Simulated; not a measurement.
## TbZn: relaxed-ion elastic tensor

The calculation used an electronic-structure code, DFT PBE, scalar-relativistic, plane waves, PAW, and for the lanthanide a 4f-in-core norm-conserving potential. Plane waves to 690 eV; Γ-centred k mesh 12×12×12; Gaussian smearing of 0.10 eV. No spin polarisation.

Equilibrium structure at this level:
```
CELL_PARAMETERS angstrom
3.57205 0.00000 0.00000
0.00000 3.57205 0.00000
0.00000 0.00000 3.57205
ATOMIC_POSITIONS crystal
Tb 0.50000 0.50000 0.50000
Zn 0.00000 0.00000 0.00000
```

The cell has the caesium chloride type, in a space group that the part of the Crystallography Open Database at hand lists for this formula; it was reached from a generator's guess. In a metal, frequencies and elastic constants depend on the k mesh and the smearing, soft modes and shear constants most.

Problem. Give the relaxed-ion elastic constants (GPa, Voigt order xx yy zz yz xz xy, on the Cartesian axes of the cell above).

Solution.
C11 = 88.0, C12 = 48.2, C13 = 48.2, C22 = 88.0, C23 = 48.2, C33 = 88.0, C44 = 39.5, C55 = 39.5, C66 = 39.5 GPa; the others vanish.

Problem. Is the crystal stable against homogeneous strain?

Solution. Yes: the least eigenvalue of the tensor is 39.5 GPa.

Problem. And the moduli of a polycrystal (Hill averages)?

Solution. B = 61 GPa, G = 30 GPa, E = 77 GPa, ν = 0.29.

The lanthanide is trivalent by construction, without f bands, f moments or other valences.

The PBE elastic-constant run behind this (2 atoms in its input) took 5.5 min of wall time on one thread of Intel Xeon at 2.5 GHz (Skylake/Cascade Lake), with a peak memory of 0.67 GiB. Command: `dft run input.yaml --threads 1 --pin off --max-ram 2816MiB --backend cpu --events-out ev --progress --plain --runs-dir out`. The host was shared, and the program was a development build.
